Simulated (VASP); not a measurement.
# ZrH (Cccm) in VASP: band structure with PBE

Aim: the band structure of ZrH with PBE.

All numbers are computed with VASP 6.6.1; they aren't measurements. Logs are shortened: lines on timing, memory, paths and dates and some standing lists are left out, and cuts for length are marked.

## Step 1: The structure

Symmetry: Cccm, No. 66, orthorhombic system. The conventional cell has a = 4.549 Å, b = 4.614 Å, c = 5.001 Å, α = 90.00°, β = 90.00°, γ = 90.00°. Zr (site symmetry 2/m) has 4 H at 2.05 Å as nearest neighbours. Around H (site symmetry 222) lie 4 Zr at 2.05 Å.

The cell was built by a generator and needn't be a form met in nature.

## Step 2: Band structure, PBE

Contents of POSCAR:

```
ZrH
1.0
    2.2742600000     -2.3068900000      0.0000000000
    2.2742600000      2.3068900000      0.0000000000
    0.0000000000      0.0000000000      5.0010400000
Zr H
2 2
Direct
    0.5000000000      0.0000000000      0.0000000000
    0.0000000000      0.5000000000      0.5000000000
    0.0000000000      0.0000000000      0.2500000000
    0.0000000000      0.0000000000      0.7500000000
```

Contents of INCAR.step1:

```
PREC = Accurate ; ENCUT = 520
EDIFF = 1E-6 ; ISMEAR = 0
SIGMA = 0.1 ; LREAL = F
LASPH = T ; NELM = 100
ALGO = Normal ; ISIF = 2
LWAVE = F ; LCHARG = T
LMAXMIX = 4 ; GGA = PE
NBANDS = 21
```

Contents of KPOINTS.step1:

```
Automatic mesh
0
Gamma
  10 10 8
```

Contents of INCAR.step2:

```
PREC = Accurate ; ENCUT = 520
EDIFF = 1E-6 ; ISMEAR = 0
SIGMA = 0.05 ; LREAL = F
LASPH = T ; NELM = 100
ALGO = Normal ; ISIF = 2
LWAVE = F ; LCHARG = F
LMAXMIX = 4 ; GGA = PE
NBANDS = 21 ; ICHARG = 11
```

Contents of KPOINTS.step2:

```
path GXSRAZGYX1A1TY,ZT
10
line-mode
reciprocal
 0.0000000000  0.0000000000  0.0000000000  G
 0.4929777252  0.4929777252  0.0000000000  X

 0.4929777252  0.4929777252  0.0000000000  X
 0.0000000000  0.5000000000  0.0000000000  S

 0.0000000000  0.5000000000  0.0000000000  S
 0.0000000000  0.5000000000  0.5000000000  R

 0.0000000000  0.5000000000  0.5000000000  R
 0.4929777252  0.4929777252  0.5000000000  A

 0.4929777252  0.4929777252  0.5000000000  A
 0.0000000000  0.0000000000  0.5000000000  Z

 0.0000000000  0.0000000000  0.5000000000  Z
 0.0000000000  0.0000000000  0.0000000000  G

 0.0000000000  0.0000000000  0.0000000000  G
-0.5000000000  0.5000000000  0.0000000000  Y

-0.5000000000  0.5000000000  0.0000000000  Y
-0.4929777252  0.5070222748  0.0000000000  X1

-0.4929777252  0.5070222748  0.0000000000  X1
-0.4929777252  0.5070222748  0.5000000000  A1

-0.4929777252  0.5070222748  0.5000000000  A1
-0.5000000000  0.5000000000  0.5000000000  T

-0.5000000000  0.5000000000  0.5000000000  T
-0.5000000000  0.5000000000  0.0000000000  Y

 0.0000000000  0.0000000000  0.5000000000  Z
-0.5000000000  0.5000000000  0.5000000000  T
```

Potentials or basis: VASP PAW PBE potentials, release 64 (Zr_sv, H).

On the command line:

```sh
> cat potpaw_PBE.64/Zr_sv/POTCAR potpaw_PBE.64/H/POTCAR > POTCAR
> cp INCAR.step1 INCAR
> cp KPOINTS.step1 KPOINTS
> mpirun -np 1 vasp_std > vasp.out
> cp INCAR.step2 INCAR
> cp KPOINTS.step2 KPOINTS
> mpirun -np 1 vasp_std > vasp.out
```

OUTCAR:

```text
PREC = Accurate
   ENCUT = 520
   EDIFF = 1E-6
   ISMEAR = 0
   LREAL = F
   LASPH = T
   NELM = 100
   ISIF = 2
   GGA = PE
   ICHARG = 11

 ion  position               nearest neighbor table
   1  0.500  0.000  0.000-   3 2.05   4 2.05   3 2.05   4 2.05   2 3.38   2 3.38   2 3.38   2 3.38
                             2 3.40   2 3.40   2 3.40   2 3.40
   2  0.000  0.500  0.500-   3 2.05   4 2.05   3 2.05   4 2.05   1 3.38   1 3.38   1 3.38   1 3.38
                             1 3.40   1 3.40   1 3.40   1 3.40
   3  0.000  0.000  0.250-   1 2.05   2 2.05   2 2.05   1 2.05
   4  0.000  0.000  0.750-   1 2.05   2 2.05   2 2.05   1 2.05

  LATTYP: Found a base centered orthorhombic cell.
 ALAT       =     4.5485200000
 B/A-ratio  =     1.0143475240
 C/A-ratio  =     1.0994873058

  Lattice vectors:

 A1 = (   2.2742600000,  -2.3068900000,   0.0000000000)
 A2 = (   2.2742600000,   2.3068900000,   0.0000000000)
 A3 = (   0.0000000000,   0.0000000000,   5.0010400000)

Analysis of symmetry for initial positions (statically):
=====================================================================
 Subroutine PRICEL returns:
 Original cell was already a primitive cell.

 Routine SETGRP: Setting up the symmetry group for a
 base centered orthorhombic supercell.

 Subroutine GETGRP returns: Found  8 space group operations
 (whereof  4 operations were pure point group operations)
 out of a pool of  8 trial point group operations.

The static configuration has the point symmetry C_2h.
 The point group associated with its full space group is D_2h.

Analysis of symmetry for dynamics (positions and initial velocities):
=====================================================================
 Subroutine PRICEL returns:
 Original cell was already a primitive cell.

 Routine SETGRP: Setting up the symmetry group for a
 base centered orthorhombic supercell.

 Subroutine GETGRP returns: Found  8 space group operations
 (whereof  4 operations were pure point group operations)
 out of a pool of  8 trial point group operations.

The dynamic configuration has the point symmetry C_2h.
 The point group associated with its full space group is D_2h.

 Subroutine INISYM returns: Found  8 space group operations
 (whereof  4 operations are pure point group operations),
 and found     1 'primitive' translations

----------------------------------------------------------------------------------------

                                     Primitive cell

  volume of cell :      52.4756

  direct lattice vectors                    reciprocal lattice vectors
     2.274260000 -2.306890000  0.000000000     0.219851732 -0.216742021  0.000000000
     2.274260000  2.306890000  0.000000000     0.219851732  0.216742021  0.000000000
     0.000000000  0.000000000  5.001040000     0.000000000  0.000000000  0.199958409

  length of vectors
     3.239444400  3.239444400  5.001040000     0.308726234  0.308726234  0.199958409

  position of ions in fractional coordinates (direct lattice)
     0.500000000  0.000000000  0.000000000
     0.000000000  0.500000000  0.500000000
     0.000000000  0.000000000  0.250000000
     0.000000000  0.000000000  0.750000000

  ion indices of the primitive-cell ions
   primitive index   ion index
                 1           1
                 2           2
                 3           3
                 4           4

----------------------------------------------------------------------------------------

 KPOINTS: path GXSRAZGYX1A1TY,ZT

Interpolating k-points between supplied coordinates.

 Line segments in fractional coordinates (reciprocal lattice):
    0.000000  0.000000  0.000000  ...  0.492978  0.492978  0.000000
    0.492978  0.492978  0.000000  ...  0.000000  0.500000  0.000000
    0.000000  0.500000  0.000000  ...  0.000000  0.500000  0.500000
    0.000000  0.500000  0.500000  ...  0.492978  0.492978  0.500000
    0.492978  0.492978  0.500000  ...  0.000000  0.000000  0.500000
    0.000000  0.000000  0.500000  ...  0.000000  0.000000  0.000000
    0.000000  0.000000  0.000000  ... -0.500000  0.500000  0.000000
   -0.500000  0.500000  0.000000  ... -0.492978  0.507022  0.000000
   -0.492978  0.507022  0.000000  ... -0.492978  0.507022  0.500000
   -0.492978  0.507022  0.500000  ... -0.500000  0.500000  0.500000
   -0.500000  0.500000  0.500000  ... -0.500000  0.500000  0.000000
    0.000000  0.000000  0.500000  ... -0.500000  0.500000  0.500000

 Generated    10 points on each line segment, for a total of    120 k-points:

 Following reciprocal coordinates:
            Coordinates               Weight
  0.000000  0.000000  0.000000      0.008333
  0.054775  0.054775  0.000000      0.008333
  0.109551  0.109551  0.000000      0.008333
  0.164326  0.164326  0.000000      0.008333
  0.219101  0.219101  0.000000      0.008333
  0.273877  0.273877  0.000000      0.008333
[... 16 lines left out ...]
  0.000000  0.500000  0.111111      0.008333
  0.000000  0.500000  0.166667      0.008333
 [... further k-points ...]
   k-points           NKPTS =    120   k-points in BZ     NKDIM =    120   number of bands    NBANDS=     21
   number of dos      NEDOS =    301   number of ions     NIONS =      4
   total plane-waves  NPLWV =  23040
   dimension x,y,z NGX =    24 NGY =   24 NGZ =   40
   dimension x,y,z NGXF=    48 NGYF=   48 NGZF=   80
   ions per type =               2   2
   NGX,Y,Z   is equivalent  to a cutoff of  12.32, 12.32, 13.30 a.u.
   NGXF,Y,Z  is equivalent  to a cutoff of  24.63, 24.63, 26.59 a.u.
 SYSTEM =  unknown system
   PREC   = accura    normal or accurate (medium, high low for compatibility)
   ISTART =      0    job   : 0-new  1-cont  2-samecut
   ICHARG =     11    charge: 1-file 2-atom 10-const
   ISPIN  =      1    spin polarized calculation?
   LNONCOLLINEAR =      F non collinear calculations
   LSORBIT =      F    spin-orbit coupling
   LASPH  =      T    aspherical Exc in radial PAW
   ENCUT  =  520.0 eV  38.22 Ry    6.18 a.u.   6.02  6.02  9.30*2*pi/ulx,y,z
   NELM   =    100;   NELMIN=  2; NELMDL=  0     # of ELM steps
   EDIFF  = 0.1E-05   stopping-criterion for ELM
   LREAL  =      F    real-space projection
   EDIFFG = 0.1E-04   stopping-criterion for IOM
   NSW    =      0    number of steps for IOM
   IBRION =     -1    ionic relax: 0-MD 1-quasi-New 2-CG
   NFREE  =      0    steps in history (QN), initial steepest desc. (CG)
   ISIF   =      2    stress and relaxation
   ISYM   =      2    0-nonsym 1-usesym 2-fastsym
   POTIM  = 0.5000    time-step for ionic-motion
   TEBEG  =    0.0;   TEEND  =   0.0 temperature during run
   PSTRESS=    0.0 pullay stress
   NELECT =      26.0000    total number of electrons
   NUPDOWN=      -1.0000    fix difference up-down
   EMIN   =  10.00;   EMAX   =-10.00  energy-range for DOS
   EFERMI =   0.00;   METHOD = LEGACY
   ISMEAR =     0;   SIGMA  =   0.05  broadening in eV -4-tet -1-fermi 0-gaus
   EFERMI_NEDOS =   21; number of points for ismear=-14 and -15
   IALGO  =     38    algorithm
   IMIX   =      4    mixing-type and parameters
     AMIX     =   0.40;   BMIX     =  1.00
     AMIX_MAG =   1.60;   BMIX_MAG =  1.00
  volume/ion in A,a.u.               =      13.12        88.53
  Fermi-wavevector in a.u.,A,eV,Ry     =   1.295429  2.448005 22.832419  1.678135
  Thomas-Fermi vector in A             =   2.426949
   LORBIT       =      0    0 simple, 1 ext, 2 COOP (PROOUT), +10 PAW based schemes
   GGA     = PE    functional components
   LHFCALC =     F    Hartree Fock is set to
   AEXX    =    0.0000 exact exchange contribution
   IVDW    =     0    specifies the selected vdW correction
   LEPSILON=     F    determine dielectric tensor
   LRPA    =     F    only Hartree local field effects (RPA)
 non-spin polarized calculation
 Gauss-broadening in eV      SIGMA  =   0.05
  energy-cutoff  :      520.00
  volume of cell :       52.48
 maximum number of plane-waves:      1436

 number of electron      25.9999998 magnetization

 Free energy of the ion-electron system (eV)
  ---------------------------------------------------
  ext. energy  EPLUGINS =         0.00000000
  ---------------------------------------------------
  free energy    TOTEN  =       -27.11764724 eV

  energy without entropy =      -27.11427617  energy(sigma->0) =      -27.11596170

 E-fermi :   7.9550     XC(G=0): -10.9943

 val. band max:        7.9422491848   @ k =  -0.1667   0.1667   0.5000
 cond. band min:       7.9604299563   @ k =   0.0000   0.5000   0.4444
 fundamental gap:      0.0181807715
 Fermi energy:         7.9550119481

 k-point     1 :       0.0000    0.0000    0.0000
  band No.  band energies     occupation
      1     -40.8060      2.00000
      2     -40.7064      2.00000
      3     -19.1557      2.00000
      4     -18.6738      2.00000
      5     -18.6616      2.00000
      6     -18.4877      2.00000
[... 13 lines left out ...]
     20      12.8628      0.00000
     21      14.2710      0.00000

 k-point     2 :       0.0548    0.0548    0.0000
  band No.  band energies     occupation
      1     -40.8020      2.00000
      2     -40.7054      2.00000
      3     -19.1423      2.00000
      4     -18.6806      2.00000
      5     -18.6799      2.00000
      6     -18.4940      2.00000
[... 13 lines left out ...]
     20      12.7802      0.00000
     21      14.7139      0.00000

 k-point     3 :       0.1096    0.1096    0.0000
  band No.  band energies     occupation
      1     -40.7905      2.00000
      2     -40.7025      2.00000
      3     -19.1033      2.00000
      4     -18.7332      2.00000
      5     -18.6998      2.00000
      6     -18.5355      2.00000
[... 13 lines left out ...]
     20      12.8879      0.00000
     21      15.6478      0.00000
[... 457 lines left out ...]
 k-point    23 :       0.0000    0.5000    0.1111
  band No.  band energies     occupation
      1     -40.7161      2.00000
      2     -40.7105      2.00000
      3     -19.1840      2.00000
      4     -18.9866      2.00000
      5     -18.7562      2.00000
      6     -18.7158      2.00000
[... 13 lines left out ...]
     20      13.6042      0.00000
     21      15.2700      0.00000

 k-point    24 :       0.0000    0.5000    0.1667
  band No.  band energies     occupation
      1     -40.7161      2.00000
      2     -40.7105      2.00000
      3     -19.2060      2.00000
      4     -19.0103      2.00000
      5     -18.7326      2.00000
      6     -18.6914      2.00000
[... 13 lines left out ...]
     20      13.5003      0.00000
     21      14.9959      0.00000

 [... further k-points ...]

------------------------ aborting loop because EDIFF is reached ----------------------------------------

  FORCE on cell =-STRESS in cart. coord.  units (eV):
  Direction    XX          YY          ZZ          XY          YZ          ZX
  --------------------------------------------------------------------------------------
  -------------------------------------------------------------------------------------
  Total       -5.8971214     -6.2326940     -2.3181591      0.0000000      0.0000000      0.0000000
  in kB     -180.0500846   -190.2957407    -70.7777097      0.0000000      0.0000000      0.0000000
  external PRESSURE =    -147.0411783 kB  Pullay stress =       0.0000000 kB

 VOLUME and BASIS-vectors are now :
 -----------------------------------------------------------------------------
  energy-cutoff  :      520.00
  volume of cell :       52.48
      direct lattice vectors                 reciprocal lattice vectors
     2.274260000 -2.306890000  0.000000000     0.219851732 -0.216742021  0.000000000
     2.274260000  2.306890000  0.000000000     0.219851732  0.216742021  0.000000000
     0.000000000  0.000000000  5.001040000     0.000000000  0.000000000  0.199958409

 POSITION                                       TOTAL-FORCE (eV/Angst)
 -----------------------------------------------------------------------------------
      1.13713     -1.15345      0.00000         0.000000      0.000000      0.000000
      1.13713      1.15345      2.50052        -0.000000      0.000000      0.000000
      0.00000      0.00000      1.25026        -0.000000      0.000000      0.000000
      0.00000      0.00000      3.75078        -0.000000     -0.000000      0.000000
 -----------------------------------------------------------------------------------
    total drift:                                0.000000     -0.000000     -0.000000

  FREE ENERGIE OF THE ION-ELECTRON SYSTEM (eV)
  ---------------------------------------------------
  free  energy   TOTEN  =       -27.1176472437 eV

  energy  without entropy=      -27.1142761652  energy(sigma->0) =      -27.11596170
```

Wall time 81 s (1 thread of Intel Xeon Platinum 8559C (Emerald Rapids), shared host); peak memory 0.26 GiB.

Results:

- Band gap along the path: none (metal or under the smearing width)

Levels at the corners of the path, in eV from the Fermi level:
| point | band 10 | band 11 | band 12 | band 13 | band 14 | band 15 | band 16 | band 17 |
| --- | --- | --- | --- | --- | --- | --- | --- | --- |
| Γ | -3.62 | -2.97 | -2.84 | 0.00 | 0.68 | 0.78 | 2.17 | 3.38 |
| X | -3.97 | -2.87 | -2.85 | -1.84 | 2.84 | 3.88 | 4.23 | 4.27 |
| X | -3.97 | -2.87 | -2.85 | -1.84 | 2.84 | 3.88 | 4.23 | 4.27 |
| S | -5.46 | -1.94 | -0.77 | -0.56 | -0.24 | 1.70 | 1.93 | 2.30 |
| S | -5.46 | -1.94 | -0.77 | -0.56 | -0.24 | 1.70 | 1.93 | 2.30 |
| R | -4.10 | -2.75 | -0.18 | 0.22 | 0.51 | 0.67 | 1.14 | 3.96 |
| R | -4.10 | -2.75 | -0.18 | 0.22 | 0.51 | 0.67 | 1.14 | 3.96 |
| A | -5.48 | -1.95 | -1.95 | -0.32 | -0.32 | 1.58 | 1.58 | 5.08 |
| A | -5.48 | -1.95 | -1.95 | -0.32 | -0.32 | 1.58 | 1.58 | 5.08 |
| Z | -6.73 | -1.73 | -1.73 | -0.02 | -0.02 | 1.82 | 1.82 | 2.37 |
| Z | -6.73 | -1.73 | -1.73 | -0.02 | -0.02 | 1.82 | 1.82 | 2.37 |
| Γ | -3.62 | -2.97 | -2.84 | 0.00 | 0.68 | 0.78 | 2.17 | 3.38 |
| Γ | -3.62 | -2.97 | -2.84 | 0.00 | 0.68 | 0.78 | 2.17 | 3.38 |
| Y | -3.96 | -2.87 | -2.86 | -1.84 | 2.85 | 3.89 | 4.24 | 4.28 |
| Y | -3.96 | -2.87 | -2.86 | -1.84 | 2.85 | 3.89 | 4.24 | 4.28 |
| X1 | -3.97 | -2.87 | -2.85 | -1.84 | 2.84 | 3.88 | 4.23 | 4.27 |
| X1 | -3.97 | -2.87 | -2.85 | -1.84 | 2.84 | 3.88 | 4.23 | 4.27 |
| A1 | -5.48 | -1.95 | -1.95 | -0.32 | -0.32 | 1.58 | 1.58 | 5.08 |
| A1 | -5.48 | -1.95 | -1.95 | -0.32 | -0.32 | 1.58 | 1.58 | 5.08 |
| T | -5.48 | -1.95 | -1.95 | -0.32 | -0.32 | 1.58 | 1.58 | 5.10 |
| T | -5.48 | -1.95 | -1.95 | -0.32 | -0.32 | 1.58 | 1.58 | 5.10 |
| Y | -3.96 | -2.87 | -2.86 | -1.84 | 2.85 | 3.89 | 4.24 | 4.28 |
| Z | -6.73 | -1.73 | -1.73 | -0.02 | -0.02 | 1.82 | 1.82 | 2.37 |
| T | -5.48 | -1.95 | -1.95 | -0.32 | -0.32 | 1.58 | 1.58 | 5.10 |

Caveat: the log is that of the step along the path at fixed density, whose energy, stress, charges and moments have no meaning.
